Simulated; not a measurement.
Relaxed sheet of BP (a trial structure of the honeycomb type):

```xyz
2
Lattice="3.2060 0.0000 0.0000 -1.6030 2.7765 0.0000 0.0000 0.0000 28.0000" Properties=species:S:1:pos:R:3 pbc="T T F"
B     0.0000    1.8510   14.0000
P     1.6030    0.9255   14.0000
```

Level of theory: DFT PBE+D3(BJ), scalar-relativistic, plane waves, PAW. Plane waves to 420 eV, a k mesh through Γ of 12×12×1 on the computed 2-atom cell and Gaussian smearing (0.02 eV); no spin polarisation. No periodic images along c.

Atoms relax at each strain; stress is positive in compression. Unstrained: gap 0.89 eV, thickness 0.000 Å.

Under biaxial strain:

```csv
strain (%),ΔE (meV/cell),σxx (N/m),σyy (N/m),gap,thickness (Å)
-4,185.9,9.21,9.21,0.74 eV,0.000
-2,43.9,4.15,4.15,0.82 eV,0.000
+2,?,?,?,?,?
+4,150.1,-6.14,-6.14,0.99 eV,0.000
+7,423.6,-9.22,-9.22,1.05 eV,0.000
```

Problem. Fill in the missing row.

Solution. ΔE (meV/cell): 39.7, σxx (N/m): -3.40, σyy (N/m): -3.40, gap: 0.95 eV, thickness (Å): 0.000.

Time and hardware: 6 of the runs behind this (inputs of 2 atoms) needed 6.7 to 15 s of wall time each (median 13 s), on one thread of AMD EPYC 9R45 (Zen 5), where recorded. Some hosts were shared, so the times are rough. The program was a development build.
